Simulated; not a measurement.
## Squeezing YSe

```
Y Se
1.0
     0.00000    2.85150    2.85150
     2.85150    0.00000    2.85150
     2.85150    2.85150    0.00000
Y Se
1 1
Cartesian
  2.8515 2.8515 2.8515
  0.0000 0.0000 0.0000
```

The base volume is that of a database entry, with shape and atoms relaxed on PAW files at held volume, so it needn't be at zero pressure; the structure needn't be the stable phase, at rest or compressed.

Its volume is scaled, and at each volume shape and atoms are relaxed on PAW files; all methods then take that cell.

Computed with an electronic-structure code; functional PBE, scalar-relativistic. Settings: a Γ-centred 9×9×9 k mesh, Fermi–Dirac smearing of 0.03 eV, no spin polarisation. Methods: LAPW: all electrons, basis error target 1 meV/atom; PAW: frozen-core files, cutoff 420 eV.

Energies are extrapolated to zero smearing and count from the unscaled cell; pressure is positive in compression; gaps take the mesh and a band path. No temperature or zero-point motion is included.

```csv
V/V0,V (Å³/atom),P LAPW (GPa),ΔE LAPW (eV/atom),P PAW − LAPW (GPa),ΔE PAW − LAPW (meV/atom),space group,shortest distance (Å)
1.00,23.19,2.96,0.000,0.00,0.0,Fm-3m,?
0.55,12.75,189.9,?,-0.07,-0.7,Fm-3m,2.336
0.50,11.59,264.9,5.479,-0.12,-1.3,Fm-3m,2.263
0.40,9.27,524.5,10.958,-0.36,-4.6,Fm-3m,2.101
```

Problem. What belongs in the row "0.55", column "ΔE LAPW (eV/atom)"?

Solution. 3.849.

Problem. What belongs in the row "1.00", column "shortest distance (Å)"?

Solution. 2.852.

Problem. How do the Löwdin populations by LAPW change from the unscaled cell to the last row?

Solution. Y 4s 1.97 → 1.83, Y 5s 0.42 → 0.39, Y 4p 5.99 → 5.84, Y 4d 2.33 → 4.15, Se 3s 1.99 → 1.95, Se 4s 1.64 → 1.25, Se 4p 4.60 → 3.50 electrons an atom. These are projections on the shells that the free atoms fill; 0.07 e a cell lies outside them at the start and 0.13 e at the end.

Timing: 8 timed runs behind this (inputs of 2 atoms) took 2 to 8 s of wall time each (median 4.5 s), on one thread of Intel Xeon 6975P-C (Granite Rapids). Launch command: `dft run input.yaml --threads 1 --pin off --max-ram 2048MiB --backend cpu --events-out ev --progress --plain --runs-dir out`. The hosts were shared, and the program was a development build.
